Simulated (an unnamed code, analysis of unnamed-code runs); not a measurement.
## A hop of Ti in TiO2 (Pbcn), charge −4

Wanted: path and barrier of a jump of Ti in TiO2 (Pbcn) at charge −4. The case: V_Ti hop (3.4 Å), in a cell of 96 host atoms with 1 Ti taken out.

Method: plane-wave PAW DFT, PBEsol; nudged elastic band between two relaxed defect structures at fixed charge in a uniform background, in the unnamed code.

## Step 1: Set-up

The cell holds 95 atoms: 31 Ti and 64 O. Cell: a = 9.076 Å, b = 10.990 Å, c = 9.758 Å, α = 90.0°, β = 90.0°, γ = 90.0°. It derives from TiO2 (space group Pbcn). Nearest the centre at fractional (0.375, 0.376, 0.500): O17 at 0.84 Å, Ti1 at 1.72 Å, O47 at 2.06 Å, O7 at 2.17 Å, O54 at 2.32 Å, O6 at 2.50 Å, Ti75 at 2.86 Å, Ti15 at 2.87 Å. The cell carries charge −4.

The cell's shortest repeat is 9.1 Å.

## Step 2: Relaxation of the start point, charge −4

A barrier is counted from a minimum, so both ends are relaxed first. Small random displacements break the symmetry of the ideal sites, so that the defect can distort if it gains by it. The charge of −4 is set by the electron count, and a uniform background keeps the cell neutral.

Input file qm4.start/input.yaml:

```yaml
crystal:
  lattice:
    - [9.07556403, 0.0, 0.0]
    - [0.0, 10.98982655, 0.0]
    - [0.0, 0.0, 9.75788854]
  atoms:
    - { symbol: Ti, position: [0.25, 0.33756261, 0.375] }
    - { symbol: Ti, position: [0.0, 0.41243739, 0.125] }
    - { symbol: Ti, position: [0.25, 0.16243739, 0.125] }
    - { symbol: Ti, position: [0.0, 0.08756261, 0.375] }
    - { symbol: O, position: [0.36421686, 0.30910843, 0.04060294] }
    - { symbol: O, position: [0.11421686, 0.44089157, 0.45939706] }
    - { symbol: O, position: [0.38578314, 0.44089157, 0.29060294] }
    - { symbol: O, position: [0.13578314, 0.30910843, 0.20939706] }
    - { symbol: O, position: [0.36421686, 0.19089157, 0.29060294] }
[... 2 atom lines left out ...]
    - { symbol: O, position: [0.13578314, 0.19089157, 0.45939706] }
    - { symbol: Ti, position: [0.25, 0.33756261, 0.875] }
    - { symbol: Ti, position: [0.0, 0.41243739, 0.625] }
    - { symbol: Ti, position: [0.25, 0.16243739, 0.625] }
[... 1 atom line left out ...]
    - { symbol: O, position: [0.36421686, 0.30910843, 0.54060295] }
[... 1 atom line left out ...]
    - { symbol: O, position: [0.38578314, 0.44089157, 0.79060294] }
    - { symbol: O, position: [0.13578314, 0.30910843, 0.70939706] }
    - { symbol: O, position: [0.36421686, 0.19089157, 0.79060294] }
    - { symbol: O, position: [0.11421686, 0.05910843, 0.70939706] }
    - { symbol: O, position: [0.38578314, 0.05910843, 0.54060295] }
[... 4 atom lines left out ...]
    - { symbol: Ti, position: [0.0, 0.58756261, 0.375] }
[... 4 atom lines left out ...]
    - { symbol: O, position: [0.36421686, 0.69089157, 0.29060294] }
    - { symbol: O, position: [0.11421686, 0.55910843, 0.20939706] }
    - { symbol: O, position: [0.38578314, 0.55910843, 0.04060294] }
    - { symbol: O, position: [0.13578314, 0.69089157, 0.45939706] }
[... 2 atom lines left out ...]
    - { symbol: Ti, position: [0.25, 0.66243739, 0.625] }
[... 1 atom line left out ...]
    - { symbol: O, position: [0.36421686, 0.80910843, 0.54060295] }
[... 3 atom lines left out ...]
    - { symbol: O, position: [0.36421686, 0.69089157, 0.79060294] }
    - { symbol: O, position: [0.11421686, 0.55910843, 0.70939706] }
    - { symbol: O, position: [0.38578314, 0.55910843, 0.54060295] }
[... 1 atom line left out ...]
    - { symbol: Ti, position: [0.75, 0.33756261, 0.375] }
    - { symbol: Ti, position: [0.5, 0.41243739, 0.125] }
[... 1 atom line left out ...]
    - { symbol: Ti, position: [0.5, 0.08756261, 0.375] }
[... 1 atom line left out ...]
    - { symbol: O, position: [0.61421686, 0.44089157, 0.45939706] }
[... 1 atom line left out ...]
    - { symbol: O, position: [0.63578314, 0.30910843, 0.20939706] }
[... 3 atom lines left out ...]
    - { symbol: O, position: [0.63578314, 0.19089157, 0.45939706] }
[... 1 atom line left out ...]
    - { symbol: Ti, position: [0.75, 0.16243739, 0.625] }
[... 1 atom line left out ...]
    - { symbol: O, position: [0.86421686, 0.30910843, 0.54060295] }
[... 2 atom lines left out ...]
    - { symbol: O, position: [0.63578314, 0.30910843, 0.70939706] }
[... 1 atom line left out ...]
    - { symbol: O, position: [0.61421686, 0.05910843, 0.70939706] }
[... 5 atom lines left out ...]
    - { symbol: Ti, position: [0.5, 0.58756261, 0.375] }
[... 5 atom lines left out ...]
    - { symbol: O, position: [0.61421686, 0.55910843, 0.20939706] }
[... 1 atom line left out ...]
    - { symbol: O, position: [0.63578314, 0.69089157, 0.45939706] }
[... 2 atom lines left out ...]
    - { symbol: Ti, position: [0.75, 0.66243739, 0.625] }
    - { symbol: Ti, position: [0.5, 0.58756261, 0.875] }
[... 5 atom lines left out ...]
    - { symbol: O, position: [0.61421686, 0.55910843, 0.70939706] }
    - { symbol: O, position: [0.88578314, 0.55910843, 0.54060295] }
    - { symbol: O, position: [0.63578314, 0.69089157, 0.95939706] }
total_charge: -4
basis:
  ecutwfc: 420
  xc_grid: 2
hamiltonian:
  xc: pbesol
kpoints:
  mp_grid: { grid: [1, 1, 1], shift: [0.25, 0.25, 0.25] }
scf:
  occupations: { method: fixed }
  max_iter: 120
output:
  forces: true
relax:
  f_tol: 0.02
  max_steps: 70
  random_displacement: { amplitude: 0.03, seed: 1247 }
```

On the command line:

```
> dft run input.yaml --threads 32 --pin off --max-ram 84787MiB --backend cuda --events-out ev --progress --plain --runs-dir out --max-vram 78GiB
```

Numbers of over 12 decimals in the logs are rounded to 6 here.

What it wrote:

```text
[...]
Engine: dft, aarch64-unknown-linux-gnu
[...]
Pseudopotential: Ti, paw, valence charge 12, recommended cutoff 420 eV (normal), Ti.paw
Pseudopotential: O, paw, valence charge 6, recommended cutoff 420 eV (normal), O.paw
Functional definition: PBEsol
[...]
Crystal: 95 atoms, lattice volume = 973.241 Å³
Basis set: ecut = 420 eV, 19047 PW (Γ), exchange–correlation on 128×150×144 points (8 copies of the dense FFT grid, shifted against one another)
Bands: 475, of which v1, the nominal top of the filled ones, is band 380 counted from 1 (379 counted from 0)
[...]
k-points: 1
[...]
Functional: x = pbesol(κ = 0.804, μ = 0.123457), c = pbesol(β = 0.046)
[...]
SCF iter   2: F=—  HF=-112666.069933 eV  |F-HF|=—  |Δ(HF+E_count)|=    1.60e0  Δρ=1.26e-2  dr2=1.48e0  ethr=1.10e-3  ⟨swp⟩=2.0  Hψ=710  notcnv=0  defer=87
[...]
SCF 1 converged in 11 iterations: F = -112665.739593 eV  dr2 = 5.36e-6
[...]
relax step   1: F+E_penalty+E_count = -112665.73959325 eV  Δ(F+E_penalty+E_count) = +0.000e0 eV  max|allowed force component| = 3.898e0 eV/Å  Δτ_max = 0.0000 Å  (11 SCF iters, dr2 threshold 1.00e-5 eV [...]
[...]
SCF iter   2: F=—  HF=-112669.444802 eV  |F-HF|=—  |Δ(HF+E_count)|=   9.47e-2  Δρ=6.35e-3  dr2=3.42e-1  ethr=1.30e-4  ⟨swp⟩=2.0  Hψ=594  notcnv=0  defer=93
[...]
SCF iter   7: F=-112669.400380 eV  HF=-112669.400392 eV  |F-HF|=1.11e-5  |Δ(HF+E_count)|=   1.13e-5  Δρ=6.36e-5  dr2=4.78e-5  ethr=1.32e-8  ⟨swp⟩=2.0  Hψ=1433  notcnv=0
SCF 2 converged in 7 iterations: F = -112669.400380 eV  dr2 = 4.78e-5
[...]
SCF 7 converged in 8 iterations: F = -112670.474450 eV  dr2 = 2.45e-8
relax step   7: F+E_penalty+E_count = -112670.47444977 eV  Δ(F+E_penalty+E_count) = -9.500e-4 eV  max|allowed force component| = 1.121e-2 eV/Å  Δτ_max = 0.0099 Å  (8 SCF iters, accepted)
SCF converged after 8 iterations
[...]
```

Run time: 5.9 s. Hardware: 1 × NVIDIA GB200 with 32 threads of Arm Neoverse V2, shared host; peak memory 1.4 GiB.

Step by step:

| step | energy less that of the first step (eV) | largest force component (eV/Å) |
| --- | --- | --- |
| 1 | 0.0000 | 3.8984 |
| 3 | -4.4952 | 0.8106 |
| 5 | -4.7295 | 0.1121 |
| 7 | -4.7349 | 0.0112 |

The atoms that moved most (Å, from the sites as typed, ahead of the random displacement, the mean shift of all atoms taken out):

| atom | dx | dy | dz | length |
| --- | --- | --- | --- | --- |
| Ti87 | -0.021 | -0.143 | -0.146 | 0.206 |
| Ti75 | 0.021 | -0.141 | 0.147 | 0.205 |
| O54 | 0.093 | 0.067 | -0.156 | 0.194 |
| O19 | -0.095 | 0.069 | 0.153 | 0.192 |
| Ti62 | -0.079 | 0.124 | 0.077 | 0.166 |
| Ti15 | 0.079 | 0.122 | -0.076 | 0.164 |
| O93 | 0.086 | 0.102 | 0.051 | 0.143 |
| O47 | -0.086 | 0.102 | -0.050 | 0.143 |

Neighbours of Ti1 at the end:

| atom | distance (Å) |
| --- | --- |
| O17 | 1.798 |
| O6 | 1.882 |
| O7 | 1.882 |
| O8 | 2.032 |
| O12 | 2.090 |
| O9 | 2.105 |
| Ti15 | 2.915 |
| Ti3 | 3.123 |
| O47 | 3.170 |

Numbers from this step:

| Property | Result |
| --- | --- |
| free energy | -112670.4744 eV |
| r.m.s. move of the farther half of the atoms | 0.03248 Å |
| largest move from the ideal geometry of this structure, a common shift of the far atoms taken out | 0.2065 Å |

The relaxation gained 4.735 eV and ended with a largest force component of 0.011 eV/Å.

## Step 3: Relaxation of the end point, charge −4

The end point is relaxed in the same cell and settings, so that the two energies compare. Atoms more than 3.2 Å from the middle of the hop start where the first relaxation left them, the nearer ones on or close to their ideal places, with small random displacements.

Input file qm4.end/input.yaml:

```yaml
crystal:
  lattice:
    - [9.07556403, 0.0, 0.0]
    - [0.0, 10.98982655, 0.0]
    - [0.0, 0.0, 9.75788854]
  atoms:
    - { symbol: Ti, position: [0.5, 0.413505, 0.625] }
    - { symbol: Ti, position: [-0.00018524, 0.410852, 0.12513049] }
[... 3 atom lines left out ...]
    - { symbol: O, position: [0.11421686, 0.44089157, 0.45939706] }
    - { symbol: O, position: [0.38578314, 0.44089157, 0.29060294] }
[... 1 atom line left out ...]
    - { symbol: O, position: [0.36421686, 0.19089157, 0.29060294] }
[... 2 atom lines left out ...]
    - { symbol: O, position: [0.13578314, 0.19089157, 0.45939706] }
[... 2 atom lines left out ...]
    - { symbol: Ti, position: [0.25, 0.16243739, 0.625] }
[... 1 atom line left out ...]
    - { symbol: O, position: [0.36421686, 0.30910843, 0.54060295] }
[... 1 atom line left out ...]
    - { symbol: O, position: [0.38578314, 0.44089157, 0.79060294] }
    - { symbol: O, position: [0.13578314, 0.30910843, 0.70939706] }
[... 26 atom lines left out ...]
    - { symbol: O, position: [0.38578314, 0.55910843, 0.54060295] }
[... 6 atom lines left out ...]
    - { symbol: O, position: [0.61421686, 0.44089157, 0.45939706] }
[... 20 atom lines left out ...]
    - { symbol: Ti, position: [0.5, 0.58756261, 0.375] }
[... 19 atom lines left out ...]
    - { symbol: O, position: [0.63614951, 0.69183442, 0.95849171] }
total_charge: -4
basis:
  ecutwfc: 420
  xc_grid: 2
hamiltonian:
  xc: pbesol
kpoints:
  mp_grid: { grid: [1, 1, 1], shift: [0.25, 0.25, 0.25] }
scf:
  occupations: { method: fixed }
  max_iter: 120
output:
  forces: true
relax:
  f_tol: 0.02
  max_steps: 70
  random_displacement: { amplitude: 0.01, seed: 1247 }
```

What it wrote:

```text
[...]
Crystal: 95 atoms, lattice volume = 973.241 Å³
Basis set: ecut = 420 eV, 19047 PW (Γ), exchange–correlation on 128×150×144 points (8 copies of the dense FFT grid, shifted against one another)
Bands: 475, of which v1, the nominal top of the filled ones, is band 380 counted from 1 (379 counted from 0)
[...]
k-points: 1
[...]
SCF iter   2: F=—  HF=-112665.547197 eV  |F-HF|=—  |Δ(HF+E_count)|=    1.50e0  Δρ=1.19e-2  dr2=1.27e0  ethr=9.83e-4  ⟨swp⟩=2.0  Hψ=705  notcnv=0  defer=91
[...]
SCF 1 converged in 11 iterations: F = -112665.257933 eV  dr2 = 7.68e-6
[...]
relax step   1: F+E_penalty+E_count = -112665.25793313 eV  Δ(F+E_penalty+E_count) = +0.000e0 eV  max|allowed force component| = 4.237e0 eV/Å  Δτ_max = 0.0000 Å  (11 SCF iters, dr2 threshold 1.00e-5 eV [...]
[...]
SCF 2 converged in 7 iterations: F = -112669.289592 eV  dr2 = 8.95e-5
[...]
SCF 7 converged in 7 iterations: F = -112670.466666 eV  dr2 = 6.78e-8
relax step   7: F+E_penalty+E_count = -112670.46666619 eV  Δ(F+E_penalty+E_count) = -4.733e-4 eV  max|allowed force component| = 1.881e-2 eV/Å  Δτ_max = 0.0081 Å  (7 SCF iters, accepted)
SCF converged after 7 iterations
[...]
```

Run time: 5.6 s. Hardware: 1 × NVIDIA GB200 with 32 threads; peak memory 1.4 GiB.

Relaxation path:

| step | energy less that of the first step (eV) | largest force component (eV/Å) |
| --- | --- | --- |
| 1 | 0.0000 | 4.2369 |
| 3 | -4.7474 | 1.3749 |
| 5 | -5.1999 | 0.1461 |
| 7 | -5.2087 | 0.0188 |

The atoms that moved most (Å, from the sites as typed, ahead of the random displacement):

| atom | dx | dy | dz | length |
| --- | --- | --- | --- | --- |
| Ti87 | 0.066 | 0.129 | 0.162 | 0.217 |
| Ti15 | 0.018 | 0.146 | -0.145 | 0.207 |
| O17 | 0.094 | -0.066 | 0.155 | 0.193 |
| Ti3 | 0.024 | 0.127 | 0.132 | 0.185 |
| Ti28 | 0.088 | -0.114 | 0.111 | 0.182 |
| O8 | -0.087 | -0.047 | -0.135 | 0.168 |
| Ti75 | -0.082 | -0.119 | -0.074 | 0.162 |
| Ti74 | 0.126 | 0.039 | 0.086 | 0.158 |

Neighbours of Ti1 at the end:

| atom | distance (Å) |
| --- | --- |
| O17 | 1.759 |
| O67 | 1.902 |
| O54 | 1.953 |
| O19 | 1.957 |
| O47 | 2.066 |
| O93 | 2.148 |
| Ti75 | 3.084 |
| Ti87 | 3.130 |
| O60 | 3.179 |

Numbers from this step:

| Quantity | Value |
| --- | --- |
| free energy | -112670.4667 eV |
| r.m.s. move of the farther half of the atoms | 0.03244 Å |
| largest move from the ideal geometry of this structure, a common shift of the far atoms taken out | 0.2071 Å |

The relaxation gained 5.209 eV and ended with a largest force component of 0.019 eV/Å. The end lies 0.008 eV above the start.

[end of part 1 of 2]

[Logs are printed without paths, hosts, clocks, repeated set-up lines and the standing remarks that a program may print on its own settings, such as how far it seeks lower states.]

[Hosts, paths, dates, database ids (printed as entryN), source tags and the programs' standing remarks are cut or masked in the printed files.]
